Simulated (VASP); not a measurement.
**From an unnamed-code input to VASP: GaP (strained wurtzite)**

Unnamed-code input

```yaml
crystal:
  lattice:
    - [3.8229036083, 0.0, 0.0]
    - [-1.9114518042, 3.310731641, 0.0]
    - [0.0, 0.0, 6.3476455159]
  atoms:
    - { symbol: Ga, position: [0.3333333333, 0.6666666667, 0.0010615416] }
    - { symbol: Ga, position: [0.6666666667, 0.3333333333, 0.5010615416] }
    - { symbol: P, position: [0.3333333333, 0.6666666667, 0.3739384584] }
    - { symbol: P, position: [0.6666666667, 0.3333333333, 0.8739384584] }
kpoints:
  mp_grid: { grid: [12, 12, 4] }
  band_path:
    path:
      - [0.0, 0.0, 0.0]
      - [0.5, 0.0, 0.0]
      - [0.3333333333, 0.3333333333, 0.0]
      - [0.0, 0.0, 0.5]
      - [0.5, 0.0, 0.5]
      - [0.3333333333, 0.3333333333, 0.5]
      - [0.0, 0.453125, 0.369792]
    npoints: 1
hamiltonian:
  xc: pbe
scf:
  occupations: { method: fermi_dirac, width: 0.02 }
  n_extra_bands: 5
output:
  forces: true
  stress: true
  eigenvalues: true
  write_density: true
  write_potential: true
  elf: true
  volumetric_format: npy
```

Task: Which VASP files do the same job?

Result: 

INCAR

```
ENCUT = 520
ISMEAR = -1
LREAL = .FALSE.
LCHARG = .FALSE.
PREC = Accurate
LASPH = .TRUE.
NBANDS = 26
IBRION = -1
SIGMA = 0.02
ISIF = 2
LWAVE = .FALSE.
EDIFF = 1E-7
GGA = PE
NELM = 120
NSW = 0
```

KPOINTS

```
KPOINTS created by Atomic Simulation Environment
0
Gamma
12 12 4
0 0 0
```

KPOINTS_OPT

```
special points
7
Reciprocal
0.0000000000 0.0000000000 0.0000000000 1
0.5000000000 0.0000000000 0.0000000000 1
0.3333333333 0.3333333333 0.0000000000 1
0.0000000000 0.0000000000 0.5000000000 1
0.5000000000 0.0000000000 0.5000000000 1
0.3333333333 0.3333333333 0.5000000000 1
0.0000000000 0.4531250000 0.3697920000 1
```

POSCAR

```
Ga P
 1.0000000000000000
     3.8229036082959613    0.0000000000288675    0.0000000000000000
    -1.9114518041729807    3.3107316409890637    0.0000000000000000
     0.0000000000000000    0.0000000000000000    6.3476455159000000
 Ga  P
   2   2
Cartesian
 -0.0000000000166666  2.2071544273356642  0.0067382897498285
  1.9114518041396475  1.1035772136822659  3.1805610476998281
 -0.0000000000166666  2.2071544273356642  2.3736287787126717
  1.9114518041396475  1.1035772136822659  5.5474515366626722
```

VASP ran with the recommended PBE PAW datasets (36 valence electrons in the cell). Other inputs would serve too.

|  | unnamed code | VASP |
| --- | --- | --- |
| gap between bands v and c | 1.45 eV | 1.45 eV |
| least direct gap | 1.45 eV | 1.45 eV |
| pressure | 3.2 GPa | 3.1 GPa |

Each program uses its own PAW datasets. VASP's cell holds 36 valence electrons and the unnamed code's 36. The unnamed code's stress includes a Pulay correction; VASP's doesn't.

Timing: the PBE single point behind this (4 atoms in its input) took 1.8 min of wall time on one MPI rank of Intel Xeon Platinum 8488C. The command was `mpirun -np 1 vasp_std`. The host was shared, so the time is rough.
